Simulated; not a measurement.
An input and the part of its output that reports the observables at the nuclei.

The cell is an entry of the Crystallography Open Database (COD), ions relaxed with PBE at fixed cell.

```yaml
crystal:
  lattice:
    - [3.545, 0.0, 0.0]
    - [0.0, 11.498, 0.0]
    - [0.0, 0.0, 4.345]
  atoms:
    - { symbol: V, position: [0.0, 0.1484624874, 0.884472025] }
    - { symbol: V, position: [0.0, 0.8515375126, 0.884472025] }
    - { symbol: V, position: [0.5, 0.6484624874, 0.115527975] }
    - { symbol: V, position: [0.5, 0.3515375126, 0.115527975] }
    - { symbol: O, position: [0.0, 0.3191332682, 0.00533499] }
    - { symbol: O, position: [0.0, 0.6808667318, 0.00533499] }
    - { symbol: O, position: [0.5, 0.8191332682, 0.99466501] }
    - { symbol: O, position: [0.5, 0.1808667318, 0.99466501] }
    - { symbol: O, position: [0.0, 0.0, 0.9958495982] }
    - { symbol: O, position: [0.5, 0.5, 0.0041504018] }
    - { symbol: O, position: [0.0, 0.1450294804, 0.5198353543] }
    - { symbol: O, position: [0.0, 0.8549705196, 0.5198353543] }
    - { symbol: O, position: [0.5, 0.6450294804, 0.4801646457] }
    - { symbol: O, position: [0.5, 0.3549705196, 0.4801646457] }
kpoints:
  mp_grid: { grid: [6, 2, 5] }
scf:
  occupations: { method: fermi_dirac, width: 0.02 }
hamiltonian:
  xc: r2scan
  pseudopotentials: { kind: paw, frozen_core: stored }
output:
  forces: true
  stress: true
  populations: true
  efg: { quadrupole_moments_barn: { V: -0.052, O: -0.02558 } }
```

```sh
dft run input.yaml --threads 1 --pin off --max-ram 3072MiB --backend cpu --events-out ev --progress --plain --runs-dir out
```

Of the output, the block on the nuclei alone is shown; the set-up, the SCF iterations, energies, forces and stress are cut. One atom of each set with nearly equal values is shown.

```
--- PAW observables at the nuclei: V_zz in 10²¹ V/m², potentials from the cell's mean, atoms counted from 1 ---
  atom   1  V  V_zz =    +0.676405   η = 0.2015   by run symmetry: allowed   C_q = -0.8505 MHz
            electrostatic potential = -2684.317611 V   contact ρ = none
  atom   5  O  V_zz =    -5.282550   η = 0.7519   by run symmetry: allowed   C_q = +3.2674 MHz
            electrostatic potential = -620.152453 V   contact ρ = none
  atom   9  O  V_zz =    -6.286672   η = 0.1244   by run symmetry: allowed   C_q = +3.8884 MHz
            electrostatic potential = -620.205653 V   contact ρ = none
  atom  11  O  V_zz =    -0.775758   η = 0.8974   by run symmetry: allowed   C_q = +0.4798 MHz
            electrostatic potential = -620.124994 V   contact ρ = none
```

The run took 23 s of wall time (23 s of CPU time) and 0.93 GiB at its peak, on 1 thread of Intel Xeon 6975P-C (Granite Rapids) (x86_64; 16 cores open to the job, memory cap 3.0 GiB, no GPU), a shared host with a load of 0.1 a core.

The largest force is 0.6 eV/Å, so the atoms aren't at the calculated equilibrium and relaxing them would move these values. The database entry as given showed forces above 3 eV/Å or a pressure above 30 GPa, though relaxing it moves no atom far.
